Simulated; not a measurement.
All numbers below come from DFT PBE, scalar-relativistic, plane waves, PAW. Settings: cutoff 420 eV, Γ-centred meshes spaced at most about 0.3 Å⁻¹, and about 0.25 Å⁻¹ or finer for metals (2π included), Gaussian smearing. No spin polarisation.

These are static total energies at zero pressure.

Question: Order these relaxed structures of BaGa2S2 by energy, lowest first, with the energy over the lowest of them.
A.

```
CELL_PARAMETERS angstrom
4.23873 0.00000 0.00000
-2.11937 3.67085 0.00000
0.00000 0.00000 20.77761
ATOMIC_POSITIONS crystal
Ba 0.00000 0.00000 0.00000
Ba 0.00000 0.00000 0.50000
Ga 0.66667 0.33333 0.16294
Ga 0.33333 0.66667 0.66294
Ga 0.66667 0.33333 0.33706
Ga 0.33333 0.66667 0.83706
S 0.33333 0.66667 0.09406
S 0.66667 0.33333 0.59406
S 0.33333 0.66667 0.40594
S 0.66667 0.33333 0.90594
```

B.

```
CELL_PARAMETERS angstrom
4.98591 0.00000 0.00000
-2.49296 4.31793 0.00000
0.00000 0.00000 6.33827
ATOMIC_POSITIONS crystal
Ba 0.00000 0.00000 0.00000
Ga 0.33333 0.66667 0.33508
Ga 0.66667 0.33333 0.66492
S 0.33333 0.66667 0.72022
S 0.66667 0.33333 0.27978
```

C.

```
CELL_PARAMETERS angstrom
2.48846 -3.88998 0.00000
2.48846 3.88998 0.00000
0.00000 0.00000 7.43816
ATOMIC_POSITIONS crystal
Ba 0.00000 0.00000 0.50000
Ga 0.29873 0.70127 0.00000
Ga 0.70127 0.29873 0.00000
S 0.50000 0.50000 0.74338
S 0.50000 0.50000 0.25662
```

D.

```
CELL_PARAMETERS angstrom
4.37637 -3.80517 0.00000
4.37637 3.80517 0.00000
-1.73214 0.00000 4.26378
ATOMIC_POSITIONS crystal
Ba 0.00000 0.00000 0.50000
Ga 0.43560 0.43560 0.19694
Ga 0.56440 0.56440 0.80306
S 0.50000 0.00000 0.00000
S 0.00000 0.50000 0.00000
```

Answer: D (0 meV/atom), C (11 meV/atom), A (88 meV/atom), B (124 meV/atom). Forms: D C2/m; C Cmmm; A P6_3/mmc; B P-3m1. Counting S atoms around Ba and Ga (those within 1.25 times the shortest such distance or 1.15 times the sum of covalent radii; a plus sign parts nearer from farther groups; the shortest distance is added where it is long for a bond): D has Ba 4, Ga 2; C has Ba 4, Ga 2; A has Ba 6, Ga 3 from 2.8 Å; B has Ba 6, Ga 1+3. All come from invented guesses. The lowest form computed isn't among them: it has space group Cm (No. 8), 27.4 Å³/atom and lies 98 meV/atom below the best shown.

For metals, differences of a few meV/atom aren't resolved. No dispersion correction is applied, so the spacing and binding between layers, chains or molecules are poorly described (P6_3/mmc), and this can change margins and order among such cells. A magnetic state wasn't ruled out in cells without spin, among them C2/m, Cmmm. Cells relaxed within their symmetry can be saddle points. Some structure types and database cells were kept out of the candidates from the start, so a known form may be missing.
